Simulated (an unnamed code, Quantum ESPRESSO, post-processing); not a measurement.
# H-CC-Cl chair, 1 layer in a field-effect set-up, part 4 of 8

How rigid are the bands of H-CC-Cl chair, 1 layer under field-effect doping?

Quantum ESPRESSO 7.5; plane-wave DFT, PBE, GBRV ultrasoft pseudopotentials; geometry by the unnamed code with PAW datasets.

So far. Step 3 (Self-consistent run: neutral sheet, no gate): The run needed 27 iterations to bring the estimated error under 1e-07 Ry. Step 6 (Band structure: neutral sheet, no gate): Along this path the valence top lies at Γ and the conduction bottom at Γ.

## 7. Ground state: charge -0.0109 e against a gate

gate = .true. adds a charged plate at zgate that balances tot_charge; a barrier (block_1 to block_2, block_height) keeps the electrons off it, and dipfield leaves the far side free of field. Negative tot_charge adds electrons. The total energies that the log prints beside a gate are not used here.

g1.in

```
&control
  prefix = 'g1'
  outdir = './out'
  pseudo_dir = './pseudo'
  calculation = 'scf'
  tprnfor = .true.
  tefield = .true.
  dipfield = .true.
  gate = .true.
/
&system
  ibrav = 0
  nat = 4
  ntyp = 3
  ecutwfc = 40
  ecutrho = 200
  occupations = 'smearing'
  smearing = 'fd'
  degauss = 0.004
  edir = 3
  emaxpos = 0.216737
  eopreg = 0.01
  eamp = 0.0
  zgate = 0.228737
  block = .true.
  block_1 = 0.149862
  block_2 = 0.307611
  block_height = 2.0
  tot_charge = -0.0109
  nbnd = 14
/
&electrons
  conv_thr = 1e-07
  mixing_beta = 0.4
  electron_maxstep = 120
  mixing_mode = 'local-TF'
  startingpot = 'file'
/
ATOMIC_SPECIES
  Cl  35.4500  cl_pbe_v1.4.uspp.F.UPF
  C   12.0110  c_pbe_v1.2.uspp.F.UPF
  H   1.0080  h_pbe_v1.4.uspp.F.UPF
CELL_PARAMETERS angstrom
  2.75991045959236 0.00000000000000 0.00000000000000
  -1.37995522979618 2.39015257017737 0.00000000000000
  0.00000000000000 0.00000000000000 25.35666666670000
ATOMIC_POSITIONS crystal
  Cl  0.666666666667 0.333333333333 0.434681394314
  C   0.666666666667 0.333333333333 0.504222387655
  C   0.333333333333 0.666666666667 0.522752951209
  H   0.333333333333 0.666666666667 0.566343792722
K_POINTS automatic
  18 18 1 0 0 0
```

Run with:

```
$ cp -r out/g0.save out/g1.save
$ OMP_NUM_THREADS=1 mpirun -n 4 pw.x -nk 4 -in g1.in > g1.out
```

What it wrote:

```text
[banner, memory and clock lines left out]
Program PWSCF v.7.5 starts
[citation notice left out]

[...]
Message from routine setup:
[...]
bravais-lattice index     =            0
     lattice parameter (alat)  =       5.2155  a.u.
     unit-cell volume          =    1128.7802 (a.u.)^3
     number of atoms/cell      =            4
     number of atomic types    =            3
     number of electrons       =        16.01
     number of Kohn-Sham states=           14
     kinetic-energy cutoff     =      40.0000  Ry
     charge density cutoff     =     200.0000  Ry
     scf convergence threshold =      1.0E-07
     mixing beta               =       0.4000
     number of iterations used =            8  local-TF  mixing
     Exchange-correlation=  SLA  PW   PBX  PBC
                           (   1   4   3   4   0   0   0)

[...]
PseudoPot. # 1 for Cl read from file:
     ./pseudo/cl_pbe_v1.4.uspp.F.UPF
     Pseudo is Ultrasoft + core correction, Zval =  7.0
     Generated by new atomic code, or converted to UPF format
     Using radial grid of  909 points,  6 beta functions with:
                l(1) =   0
                l(2) =   0
                l(3) =   1
                l(4) =   1
                l(5) =   2
                l(6) =   2
     Q(r) pseudized with  8 coefficients,  rinner =    1.300   1.300   1.300
                                                       1.300   1.300

     PseudoPot. # 2 for C  read from file:
     ./pseudo/c_pbe_v1.2.uspp.F.UPF
     Pseudo is Ultrasoft + core correction, Zval =  4.0
     Generated by new atomic code, or converted to UPF format
     Using radial grid of  721 points,  4 beta functions with:
                l(1) =   0
                l(2) =   0
                l(3) =   1
                l(4) =   1
     Q(r) pseudized with  8 coefficients,  rinner =    1.100   1.100   1.100

     PseudoPot. # 3 for H  read from file:
     ./pseudo/h_pbe_v1.4.uspp.F.UPF
     Pseudo is Ultrasoft, Zval =  1.0
     Generated by new atomic code, or converted to UPF format
     Using radial grid of  615 points,  2 beta functions with:
                l(1) =   0
                l(2) =   0
     Q(r) pseudized with  8 coefficients,  rinner =    0.700

     atomic species   valence    mass     pseudopotential
     Cl                7.00    35.45000     Cl( 1.00)
     C                 4.00    12.01100     C ( 1.00)
     H                 1.00     1.00800     H ( 1.00)

      6 Sym. Ops. (no inversion) found

                                    s                        frac. trans.

      isym =  1     identity

 cryst.   s( 1) = (     1          0          0      )
                  (     0          1          0      )
                  (     0          0          1      )

 cart.    s( 1) = (  1.0000000  0.0000000  0.0000000 )
                  (  0.0000000  1.0000000  0.0000000 )
                  (  0.0000000  0.0000000  1.0000000 )

      isym =  2     120 deg rotation - cryst. axis [0,0,1]

 cryst.   s( 2) = (     0          1          0      )
                  (    -1         -1          0      )
                  (     0          0          1      )

 cart.    s( 2) = ( -0.5000000 -0.8660254  0.0000000 )
                  (  0.8660254 -0.5000000  0.0000000 )
                  (  0.0000000  0.0000000  1.0000000 )

      isym =  3     120 deg rotation - cryst. axis [0,0,-1]

 cryst.   s( 3) = (    -1         -1          0      )
                  (     1          0          0      )
                  (     0          0          1      )

 cart.    s( 3) = ( -0.5000000  0.8660254  0.0000000 )
                  ( -0.8660254 -0.5000000  0.0000000 )
                  (  0.0000000  0.0000000  1.0000000 )

      isym =  4     inv. 180 deg rotation - cart. axis [1,0,0]

 cryst.   s( 4) = (    -1          0          0      )
                  (     1          1          0      )
                  (     0          0          1      )

 cart.    s( 4) = ( -1.0000000  0.0000000  0.0000000 )
                  (  0.0000000  1.0000000  0.0000000 )
                  (  0.0000000  0.0000000  1.0000000 )

      isym =  5     inv. 180 deg rotation - cryst. axis [0,1,0]

 cryst.   s( 5) = (     1          1          0      )
                  (     0         -1          0      )
                  (     0          0          1      )

 cart.    s( 5) = (  0.5000000  0.8660254  0.0000000 )
                  (  0.8660254 -0.5000000  0.0000000 )
                  (  0.0000000  0.0000000  1.0000000 )

      isym =  6     inv. 180 deg rotation - cryst. axis [1,1,0]

 cryst.   s( 6) = (     0         -1          0      )
                  (    -1          0          0      )
                  (     0          0          1      )

 cart.    s( 6) = (  0.5000000 -0.8660254  0.0000000 )
                  ( -0.8660254 -0.5000000  0.0000000 )
                  (  0.0000000  0.0000000  1.0000000 )

[...]
number of k points=    37  Fermi-Dirac smearing, width (Ry)=  0.0040
[...]
Dense  grid:    54065 G-vectors     FFT dimensions: (  24,  24, 216)

     Smooth grid:    38725 G-vectors     FFT dimensions: (  24,  24, 200)

     Adding charged plate to compensate the charge of the system - add_gatefield
     see PRB 89, 245406 (2014), works only for 2D systems perpendicular to z
                                i.e. 3rd lattice vector is (0,0,c)

[...]
[...]
------------------
     c_bands:  1 eigenvalues not converged
[...]
negative rho (up, down):  1.630E-02 0.000E+00

[...]
Dipole                0.0465 Ry au,          0.1183 Debye
[...]
total energy              =     -58.05377181 Ry
     estimated scf accuracy    <       0.00005514 Ry

[...]
iteration # 16     ecut=    40.00 Ry     beta= 0.40
[...]
[...]
------------------
[...]
negative rho (up, down):  1.482E-02 0.000E+00

[...]
Dipole                0.0158 Ry au,          0.0403 Debye
[...]
total energy              =     -58.05372020 Ry
     estimated scf accuracy    <       0.00000687 Ry

     iteration # 17     ecut=    40.00 Ry     beta= 0.40
[...]
[...]
------------------
[...]
negative rho (up, down):  1.481E-02 0.000E+00

[...]
Dipole                0.0161 Ry au,          0.0408 Debye
[...]
total energy              =     -58.05372096 Ry
     estimated scf accuracy    <       0.00000017 Ry

     iteration # 18     ecut=    40.00 Ry     beta= 0.40
[...]
[...]
------------------
[...]
negative rho (up, down):  1.481E-02 0.000E+00

[...]
Dipole                0.0160 Ry au,          0.0406 Debye
[...]
total energy              =     -58.05372077 Ry
     estimated scf accuracy    <       0.00000195 Ry

     iteration # 19     ecut=    40.00 Ry     beta= 0.40
[...]
[...]
------------------
[...]
negative rho (up, down):  1.480E-02 0.000E+00

[...]
Dipole                0.0158 Ry au,          0.0401 Debye
[...]
End of self-consistent calculation

          k = 0.0000 0.0000 0.0000 (  4789 PWs)   bands (ev):

   -20.2990 -17.0003 -10.7967  -5.7856  -3.9682  -3.9682   0.2279   0.2279
     0.8892   1.9150   2.3379   2.8155   3.4453   3.7049

     occupation numbers
     1.0000   1.0000   1.0000   1.0000   1.0000   1.0000   1.0000   1.0000
     0.4836   0.0000   0.0000   0.0000   0.0000   0.0000

          k = 0.0000 0.0642 0.0000 (  4785 PWs)   bands (ev):

   -20.2425 -16.9473 -10.7523  -5.7789  -4.2907  -4.0785  -0.0574   0.1778
     0.9633   1.9953   2.4140   2.8802   3.6344   3.7673

     occupation numbers
     1.0000   1.0000   1.0000   1.0000   1.0000   1.0000   1.0000   1.0000
     0.1936   0.0000   0.0000   0.0000   0.0000   0.0000

[...]
the Fermi energy is     0.8856 ev

!    total energy              =     -58.05372105 Ry
     estimated scf accuracy    <       0.00000001 Ry
     smearing contrib. (-TS)   =      -0.00010620 Ry
     internal energy E=F+TS    =     -58.05361485 Ry

     The total energy is F=E-TS. E is the sum of the following terms:
     one-electron contribution =    -755.79285250 Ry
     hartree contribution      =     381.57121268 Ry
     xc contribution           =     -17.33463186 Ry
     ewald contribution        =     334.33716652 Ry
     electric field correction =       0.00000278 Ry
     gate field correction     =      -0.83451246 Ry

     convergence has been achieved in  19 iterations

     negative rho (up, down):  1.480E-02 0.000E+00

     Forces acting on atoms (cartesian axes, Ry/au):

     atom    1 type  1   force =     0.00000000    0.00000000   -0.00223712
     atom    2 type  2   force =     0.00000000    0.00000000    0.00276357
     atom    3 type  2   force =     0.00000000    0.00000000   -0.00576440
     atom    4 type  3   force =     0.00000000    0.00000000    0.00523795
     The non-local contrib.  to forces
     atom    1 type  1   force =     0.00000000    0.00000000    0.48512253
     atom    2 type  2   force =     0.00000000    0.00000000   -0.19439089
     atom    3 type  2   force =     0.00000000    0.00000000   -0.04976590
     atom    4 type  3   force =     0.00000000   -0.00000000   -0.17611064
     The ionic contribution  to forces
     atom    1 type  1   force =    -0.00000000    0.00000000  -28.69855101
     atom    2 type  2   force =    -0.00000000    0.00000000    8.06083591
     atom    3 type  2   force =     0.00000000   -0.00000000   13.32829800
     atom    4 type  3   force =     0.00000000   -0.00000000    7.30941711
     The local contribution  to forces
     atom    1 type  1   force =    -0.00000000    0.00000000   28.20160954
     atom    2 type  2   force =    -0.00000000    0.00000000   -7.87393738
     atom    3 type  2   force =     0.00000000   -0.00000000  -13.29442424
     atom    4 type  3   force =     0.00000000   -0.00000000   -7.12960275
     The core correction contribution to forces
     atom    1 type  1   force =     0.00000000   -0.00000000   -0.01177858
     atom    2 type  2   force =     0.00000000   -0.00000000    0.00136390
     atom    3 type  2   force =    -0.00000000    0.00000000    0.00207448
     atom    4 type  3   force =     0.00000000    0.00000000    0.00000000
     The Hubbard contrib.    to forces
     atom    1 type  1   force =     0.00000000    0.00000000    0.00000000
     atom    2 type  2   force =     0.00000000    0.00000000    0.00000000
     atom    3 type  2   force =     0.00000000    0.00000000    0.00000000
     atom    4 type  3   force =     0.00000000    0.00000000    0.00000000
     The SCF correction term to forces
     atom    1 type  1   force =    -0.00000000    0.00000000   -0.00010174
     atom    2 type  2   force =     0.00000001    0.00000001   -0.00013136
     atom    3 type  2   force =     0.00000003    0.00000001   -0.00010815
     atom    4 type  3   force =    -0.00000000   -0.00000000    0.00001105

     Gate contribution to forces:
     atom    1 type  1   force =     0.00000000   -0.00000000    0.02393732
     atom    2 type  2   force =     0.00000000   -0.00000000    0.01044366
     atom    3 type  2   force =     0.00000000   -0.00000000    0.00958168
     atom    4 type  3   force =     0.00000000   -0.00000000    0.00188850

     Total force =     0.008562     Total SCF correction =     0.000199

[...]
```

Read from the output:

```
Fermi energy : 0.8856 eV
```

Routines nest. By routine:

```tsv
routine	calls
PWSCF	1
electrons	1
c_bands	19
cegterg	190
h_psi	1270
fftw	20024
vloc_psi	1270
mix_rho	19
sum_band	19
ffts	2253
sum_band:loo	19
calbec	1500
newd	20
addusdens	19
```

The run needed 19 iterations to bring the estimated error under 1e-07 Ry.

## 8. Density by pp.x

g1.rho.in

```
&inputpp
  prefix = 'g1'
  outdir = './out'
  filplot = 'g1.rho.dat'
  plot_num = 0
/
```

Run with:

```
$ OMP_NUM_THREADS=1 mpirun -n 4 pp.x -in g1.rho.in > g1.rho.out
```

This step gave:

```
electrons by integration : 16.01 e
```

The density integrates to 16.011 electrons, as the 16.01 of the input ask.

## 9. Electrostatic potential

The potential should show the barrier, the kink at the plate, the step of the dipole correction and a flat far side.

g1.pot.in

```
&inputpp
  prefix = 'g1'
  outdir = './out'
  filplot = 'g1.pot.dat'
  plot_num = 11
/
```

Run with:

```
$ OMP_NUM_THREADS=1 mpirun -n 4 pp.x -in g1.pot.in > g1.pot.out
```

What it wrote:

```text
[banner, memory and clock lines left out]
Program POST-PROC v.7.5 starts
[citation notice left out]

[...]
./out/g1.save/

[...]
negative rho (up, down):  1.480E-02 0.000E+00

     Adding external electric field

     Computed dipole along edir(3) :
        Dipole                0.0158 Ry au,          0.0401 Debye
        Dipole field          0.0002 Ry au,

        Potential amp.       -0.0167 Ry
        Total length         47.4380 bohr

     Calling punch_plot, plot_num =  11

     Adding external electric field

     Computed dipole along edir(3) :
        Dipole                0.0158 Ry au,          0.0401 Debye
        Dipole field          0.0002 Ry au,

        Potential amp.       -0.0167 Ry
        Total length         47.4380 bohr

     Writing data to file  g1.pot.dat
     Message from routine chdens:
     namelist plot not found or invalid, exiting
```

Electrostatic potential energy of an electron, with the sawtooth; zero at the Fermi level. Table of potential energy, planar mean by z:

```tsv
z (Å)	potential energy, planar mean (eV)
0	1.35
1	1.35
2	1.35
3	1.35
4	22.4
5	28.6
6	28.9
7	29.2
8	2.24
9	2.50
10	1.22
11	-22.1
12	-2.23
13	-19.9
14	-2.35
15	0.336
16	1.12
17	1.25
18	1.31
19	1.34
20	1.35
21	1.35
22	1.35
23	1.35
24	1.35
25	1.35
```

## 10. Induced charge

The planar mean oscillates, so the rows of the table below give means over windows of 1 Å about each position, cut where the curve ends. Its maxima inside the range that stand out by 2 % of the span (Å: e/Å³): 10.2: 0.00147, 11.5: 1.4e-5, 12.8: 7.9e-4, 13.7: 1.0e-4, 16.2: 3.4e-4. Its minima: 11.2: -1.8e-4, 12.1: -3.5e-4, 13.3: -8.3e-4, 14.4: -8.1e-4.

Planar mean against z; means over each step:

z (Å), planar mean (e/Å³) and a bar from the least value:
```
        5    0.00000 #######
        6    0.00000 #######
        7    0.00000 ######
        8    0.00000 #######
        9    0.00021 ###########
       10    0.00113 ##############################
       11    0.00021 ###########
       12   -0.00017 ###
       13    0.00000 #######
       14   -0.00028 #
       15   -0.00032 
       16    0.00030 #############
       17    0.00027 ############
       18    0.00016 ##########
       19    0.00008 ########
       20    0.00003 #######
       21    0.00001 #######
       22    0.00000 #######
       23    0.00000 #######
       24    0.00000 #######
       25    0.00000 #######
```

Running integral, electrons below z against z:

```tsv
z (Å)	running integral, electrons below z (e/Å²)
6.5	-7.6e-8
7.0	-7.3e-7
7.5	-3.4e-6
8.0	-6.3e-6
8.5	4.4e-6
9.0	6.1e-5
9.5	2.5e-4
10.0	7.4e-4
10.5	0.00142
11.0	0.00160
11.5	0.00156
12.0	0.00145
12.5	0.00140
13.0	0.00165
13.5	0.00137
14.0	0.00137
14.5	0.00105
15.0	7.9e-4
15.5	8.0e-4
16.0	9.4e-4
16.5	0.00111
17.0	0.00125
17.5	0.00137
18.0	0.00146
18.5	0.00152
19.0	0.00157
19.5	0.00160
20.0	0.00162
20.5	0.00163
21.0	0.00164
21.5	0.00165
22.0	0.00165
22.5	0.00165
23.0	0.00165
23.5	0.00165
24.0	0.00165
24.5	0.00165
25.0	0.00165
```

(Continued in part 5 of 8.)

[Logs are printed without paths, hosts, clocks, repeated set-up lines and the standing remarks that a program may print on its own settings, such as how far it seeks lower states.]

[Hosts, paths, dates, database ids (printed as entryN), source tags and the programs' standing remarks are cut or masked in the printed files.]

[Maps of the electrostatic potential energy from the unnamed code leave out the sawtooth potential of an applied field or a dipole correction, so their vacuum need not be flat; planar profiles and work functions include it.]
